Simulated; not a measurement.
GaF:

```
Ga F
1.0
     0.00000    2.57696    2.57696
     2.57696    0.00000    2.57696
     2.57696    2.57696    0.00000
Ga F
1 1
Direct
  0.25000 0.25000 0.25000
  0.00000 0.00000 0.00000
```

The cell was built by a generator and needn't be a form met in nature.

Program: an electronic-structure code. Alike in all runs: potentials or basis built-in PAW; cell as given; cutoff (eV) 420; smearing fermi-dirac 0.05 eV; the mesh is coarse, so values aren't converged.

Problem. Order these runs on this cell by their pressure, lowest first.
A. level HF; spin off; k mesh 5 × 5 × 5; points for each segment of the path 4
B. level PBEsol0; spin off; k mesh 5 × 5 × 5; points for each segment of the path 4
C. level B3LYP; spin off; k mesh 5 × 5 × 5; points for each segment of the path 4
D. level PBE0; spin SOC, no magnetisation; k mesh 4 × 4 × 4

Solution. B (11.6 GPa), D (14.3 GPa), C (16.8 GPa), A (21.9 GPa).

Caveats: all runs use coarse meshes; the PAW data sets come from PBE, with cores solved anew for the run's functional, which leaves a small shift of forces and pressure; the thresholds are loose for stress; so large a pressure means that the cell lies far from this level's equilibrium, or that cutoff or potentials fall short (some runs).

Timing: 3 of the runs behind this (inputs of 2 atoms) took 23 s to 2.4 min of wall time each, on 2 threads of AMD EPYC 7R13 (Zen 3) or Intel Xeon Platinum 8259CL (Skylake/Cascade Lake), plus one NVIDIA H100 GPU for 2 of the runs. The hosts were shared, so the times are rough. The program was a development build.
